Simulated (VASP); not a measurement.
Input of a VASP 6.6.1 run:

Contents of INCAR:

```
  ALGO = Normal
  DIPOL = 0.5 0.5 0.500
  EDIFF = 1E-7
  ENCUT = 700
  GGA = PE
  IDIPOL = 3
  ISIF = 2
  ISMEAR = 0
  KPAR = 2
  LASPH = T
  LCHARG = T
  LDIPOL = T
  LREAL = F
  LVACPOTAV = T
  LVHAR = T
  LWAVE = F
  NELM = 60
  PREC = Accurate
  SIGMA = 0.03
```

Contents of KPOINTS:

```
k-points
0
Gamma
  6 6 1
```

POSCAR

```
CaSe                                    
1.0
    4.2180616100      0.0000000000      0.0000000000
    0.0000000000      4.2180616100      0.0000000000
    0.0000000000      0.0000000000     22.9478600000
  Ca              Se            
     4     4
Direct
     0.0000000000000000    0.0000000000000000    0.3092817302075666
     0.5000000000000000    0.5000000000000000    0.4332696846489404
     0.0000000000000000    0.0000000000000000    0.5667303153510596
     0.5000000000000000    0.5000000000000000    0.6907182697924334
     0.5000000000000000    0.5000000000000000    0.3025148814092783
     0.0000000000000000    0.0000000000000000    0.4359703824795456
     0.5000000000000000    0.5000000000000000    0.5640296175204546
     0.0000000000000000    0.0000000000000000    0.6974851185907216
```

Potentials or basis: VASP PAW PBE potentials, release 64 (Ca_sv, Se).

Launch:

```bash
$ cat potpaw_PBE.64/Ca_sv/POTCAR potpaw_PBE.64/Se/POTCAR > POTCAR
$ mpirun -np 2 vasp_std > vasp.out
```

(1) What does it give for the ionisation potential of the upper face?

(2) Estimate the largest force.

(3) Estimate the band gap on the k mesh.

Answers

(1) 4.82 eV.

(2) 0.009 eV/Å.

(3) 2.24 eV, direct.

Run time: the VASP run behind this took 2.4 min on 2 MPI ranks of Intel Xeon 6975P-C (Granite Rapids). The host was shared, so the time is rough.
